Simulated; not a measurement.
PtS:

```
Pt S
1.0
     3.52876    0.00000    0.00000
    -1.76438    3.05600    0.00000
     0.00000    0.00000    3.44390
Pt S
1 1
Direct
  0.00000 0.00000 0.00000
  0.66667 0.33333 0.50000
```

The cell comes from a database or a generator and needn't be the stable form of this composition.

Program: an electronic-structure code. Alike in all runs: task single point; potentials or basis built-in PAW; no spin polarisation; cell as given; k mesh 5 × 5 × 4; smearing fermi-dirac 0.05 eV; the mesh is coarse, so values aren't converged.

Q: Order these runs on this cell by their pressure, lowest first.
A. level B3LYP; cutoff (eV) 420
B. level HSE06 form with a typed share of exact exchange; cutoff (eV) 420; screening (1/Å) 0.2; share of exact exchange 0.05
C. level HSE06 form with a typed share of exact exchange; cutoff (eV) 420; screening (1/Å) 0.2; share of exact exchange 0.15
D. level r2SCAN50; cutoff (eV) 500
E. level HSE06 form with a typed share of exact exchange; cutoff (eV) 420; screening (1/Å) 0.2; share of exact exchange 0.4

A: D (-19.8 GPa), E (-18.3 GPa), C (-14.4 GPa), B (-12.6 GPa), A (-8.0 GPa).

Caveats: all runs use coarse meshes; the PAW data sets come from PBE, with cores solved anew for the run's functional, which leaves a small shift of forces and pressure; the thresholds are loose for stress; so large a pressure means that the cell lies far from this level's equilibrium, or that cutoff or potentials fall short (some runs).

Time and hardware: 5 timed runs behind this (inputs of 2 atoms) needed 15 to 20 s of wall time each (median 16 s), on 2 threads of AMD EPYC 7R13 (Zen 3) or Intel Xeon Platinum 8375C (Ice Lake), plus one NVIDIA H100 GPU for 2 of the runs. Of these: B3LYP single point, 16 s on one NVIDIA H100 GPU, with 2 threads; r2SCAN50 single point, 20 s on one NVIDIA H100 GPU, with 2 threads. Each time covers all that its run computed. The hosts were shared, and the program was a development build.
